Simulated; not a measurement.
## WC-type LaSb

The computed numbers are results of r²SCAN, scalar-relativistic (no spin polarisation) in a plane-wave PAW code at 500 eV, 10×10×8 k-mesh, Gaussian smearing of 0.05 eV. The datasets are the program's generated set soft_2.

```cif
data_structure
_symmetry_space_group_name_H-M 'P-6m2'
_symmetry_Int_Tables_number 187
_cell_length_a 4.4870
_cell_length_b 4.4870
_cell_length_c 4.1256
_cell_angle_alpha 90.000
_cell_angle_beta 90.000
_cell_angle_gamma 120.000
_cell_volume 71.93
loop_
_atom_site_label
_atom_site_type_symbol
_atom_site_symmetry_multiplicity
_atom_site_Wyckoff_symbol
_atom_site_fract_x
_atom_site_fract_y
_atom_site_fract_z
_atom_site_occupancy
La1 La 1 a 0.00000 0.00000 0.00000 1
Sb1 Sb 1 f 0.66667 0.33333 0.50000 1
```

The start was a prototype's sites filled with these elements. The Crystallography Open Database lists the compound in space group Fm-3m (rock salt), so this is a trial structure.

Question: Which orbitals carry the states at the Fermi level, and how many states are there?

Answer: The filled and empty bands only just touch, so this is a zero-gap or semimetallic case rather than a good metal. Within 0.1 eV of it: La 5d 73 %, Sb 5p 19 % (shares among the projected shells). The density of states at the Fermi level is about 0.063 states/eV per cell, averaged over 0.3 eV.

Density of states (tetrahedra, averaged over 0.3 eV; states/eV per cell of 2 atoms; energy in eV from the Fermi level; projections on Löwdin-orthogonalised atomic orbitals, summed over sites):

```
    E  total  La 4f  La 5d  Sb 5p  La 6s  Sb 5s
-4.00    0.0    0.0    0.0    0.0    0.0    0.0
-3.70    0.0    0.0    0.0    0.0    0.0    0.0
-3.40    0.2    0.0    0.0    0.1    0.0    0.0
-3.10    0.9    0.0    0.2    0.6    0.1    0.0
-2.80    3.4    0.0    1.0    2.0    0.3    0.0
-2.50    1.8    0.0    0.5    1.1    0.1    0.0
-2.20    1.3    0.0    0.4    0.8    0.1    0.0
-1.90    1.6    0.0    0.4    1.0    0.1    0.0
-1.60    1.9    0.1    0.6    1.2    0.1    0.0
-1.30    3.3    0.1    0.9    2.1    0.1    0.0
-1.00    4.1    0.2    1.2    2.6    0.0    0.0
-0.70    1.2    0.1    0.3    0.8    0.0    0.0
-0.40    0.2    0.0    0.1    0.1    0.0    0.0
-0.10    0.0    0.0    0.0    0.0    0.0    0.0
 0.20    0.5    0.0    0.4    0.0    0.0    0.0
 0.50    1.0    0.1    0.9    0.1    0.0    0.0
 0.80    2.8    0.2    2.2    0.1    0.1    0.0
 1.10    2.3    0.3    1.6    0.1    0.1    0.0
 1.40    0.3    0.0    0.3    0.0    0.0    0.0
 1.70    7.0    5.3    1.4    0.1    0.1    0.0
 2.00   26.1   24.7    1.1    0.1    0.0    0.0
 2.30   13.9   12.7    1.0    0.1    0.0    0.0
 2.60    1.9    0.7    1.1    0.1    0.0    0.0
 2.90    2.0    0.3    1.5    0.1    0.0    0.0
 3.20    1.6    0.2    1.1    0.1    0.0    0.0
 3.50    3.9    0.5    2.5    0.4    0.1    0.2
 3.80    3.4    0.3    2.3    0.3    0.1    0.3
 4.10    3.2    0.1    2.0    0.4    0.1    0.3
```

Formal charges La³⁺, Sb³⁻ balance and leave closed shells on every ion, yet the run finds no gap: the anions' valence bands overlap the cations' empty bands. Semilocal functionals make gaps too small, by up to about 1 eV in such compounds, so the real crystal may have a narrow gap or be a semimetal.

No spin–orbit coupling, a notable omission for heavy elements.

The r2SCAN single point behind this (2 atoms in its input) took 39 s of wall time on 2 threads of Arm Neoverse V2, with a peak memory of 0.65 GiB. Command: `dft run input.yaml --threads 2 --pin off --max-ram 2662MiB --backend cpu --events-out ev --progress --plain --runs-dir out`. The host was shared, and the program was a development build.
